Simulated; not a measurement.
**Stability test of a Na₃Y cell**

All numbers below come from DFT PBE, scalar-relativistic, plane waves, PAW. Plane waves to 420 eV, a k mesh through Γ of 10×10×10 on the computed 4-atom cell and Gaussian smearing (0.10 eV); no spin polarisation.

The cell below (4 atoms, Pm-3m (No. 221)) is relaxed within its symmetry. It is a trial structure, and others of Na₃Y can lie lower.

```yaml
crystal:
  lattice:
    - [5.16222, 0.00000, 0.00000]
    - [0.00000, 5.16222, 0.00000]
    - [0.00000, 0.00000, 5.16222]
  atoms:
    - { symbol: Na, position: [0.00000, 0.50000, 0.50000] }
    - { symbol: Na, position: [0.50000, 0.00000, 0.50000] }
    - { symbol: Na, position: [0.50000, 0.50000, 0.00000] }
    - { symbol: Y, position: [0.00000, 0.00000, 0.00000] }
```

For the test a repeat of it with 8 atoms was strained at random by about 1.5 %, the atoms were moved at random (σ = 0.05 Å), and all was relaxed without symmetry on a coarse k mesh with 0.1 eV smearing.

For metals, differences of a few meV/atom aren't resolved.

(1) Does it come back?

Results:

(1) It returns to Pm-3m (No. 221), within 1 meV/atom of the start's energy. No instability shows in this cell, though one random start can't exclude a very soft mode.

Cost: 3 runs of about 2.7 core-minutes in all, on Intel Xeon Platinum 8581C (Emerald Rapids) (shared hosts).